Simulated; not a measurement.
**NaTaO$_{3}$: phonons across the zone**

All numbers below come from an electronic-structure code, DFT PBE, scalar-relativistic, plane waves, PAW. Plane waves to 420 eV; Γ-centred k mesh 8×8×8; fixed occupations. No spin polarisation. Phonons by linear response, acoustic sum rule imposed.

Relaxed structure:
```yaml
crystal:
  lattice:
    - [3.97692, 0.00000, 0.00000]
    - [0.00000, 3.97692, 0.00000]
    - [0.00000, 0.00000, 3.97692]
  atoms:
    - { symbol: Na, position: [0.00000, 0.00000, 0.00000] }
    - { symbol: Ta, position: [0.50000, 0.50000, 0.50000] }
    - { symbol: O, position: [0.50000, 0.50000, 0.00000] }
    - { symbol: O, position: [0.00000, 0.50000, 0.50000] }
    - { symbol: O, position: [0.50000, 0.00000, 0.50000] }
```

It comes from a database structure that was distorted and then relaxed. Spin–orbit coupling is left out, which matters for heavy elements. The q mesh is coarse, so values between its points are rough.

Force constants from linear response on a 2×2×2 q mesh.

Question: Is the structure dynamically stable on this mesh?

Answer: No: at q = (-0.500, -0.500, -0.500) a mode is imaginary, 113i cm⁻¹.

Question: Give the frequencies (cm⁻¹; i marks imaginary ones) at the irreducible q points, in fractions of the reciprocal vectors, the Γ row without the LO field.

Answer:
```csv
q,star,frequencies
0.000 0.000 0.000,1,73i 73i 73i 0 0 0 123 123 123 191 191 191 558 558 558
0.000 0.000 -0.500,3,50 50 93 93 125 125 152 197 221 295 295 398 536 536 872
0.000 -0.500 -0.500,3,112i 50 89 89 98 201 201 291 291 348 348 418 510 608 911
-0.500 -0.500 -0.500,1,113i 113i 113i 109 109 109 262 262 262 413 413 413 577 577 944
```

The PBE phonon run behind this needed 17 min of wall time on one thread of Arm Neoverse N1, with a peak memory of 1.2 GiB. The command was `dft run input.yaml --threads 1 --pin off --max-ram 2560MiB --backend cpu --events-out ev --progress --plain --runs-dir out`. The host was shared, so the time is rough. The program was a development build.
